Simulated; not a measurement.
System: Hf2Ni7, a cell derived from the structure in space group 12 by a strain and random displacements, 9 atoms in the cell.

All numbers below come from PBE, plane waves, PAW datasets (generated hard set).

Cutoff 700 eV; k-mesh 3×3×2 Γ-centred; Fermi–Dirac smearing of 0.15 eV; starting moments Ni3 2, Ni4 2, Ni5 2, Ni6 2, Ni7 2, Ni8 2, Ni9 2 μB; no spin–orbit coupling.

```xyz
9
Lattice="4.6102 -0.0286 0.0025 2.3303 -4.0447 0.0453 1.7151 0.0541 -6.0384" Properties=species:S:1:pos:R:3:forces:R:3 pbc="T T T" pressure_GPa=8.94
Hf    4.6072   -3.0661   -2.1158   -0.1546    0.6609    0.8549
Hf    6.3638   -2.8663   -4.7881   -0.1432   -0.8085   -0.5800
Ni    1.0825   -0.9660   -0.3952    1.8688   -1.1354   -0.6017
Ni    3.4736   -1.0654   -0.5147   -1.0135    0.4025    0.7195
Ni    4.5297   -0.2600   -2.5177    0.7003    0.0084    0.2652
Ni    3.9440   -1.5602   -4.3314    0.8243   -0.1130   -0.8865
Ni    1.7441   -0.1867   -4.3632   -0.6193   -0.0399   -0.2045
Ni    2.3378   -1.6615   -2.5974   -0.5102   -0.2826    1.2921
Ni    2.3692   -3.0649   -0.3039   -0.9525    1.3075   -0.8588
```

Forces are in eV/Å.

```json
{"Largest force": "2.268 eV/Å on Ni3", "Smearing term TS": "69.6 meV/atom", "Net moment": "0.00 μB", "Valence electrons": "178", "Irreducible k-points": "10"}
```

The stress includes the program's correction for the finite plane-wave basis.

All starting moments vanished in the run, so it ended non-magnetic; a magnetic state may lie lower. The k-mesh is coarse, so these values belong to this mesh and can lie far from the converged ones.
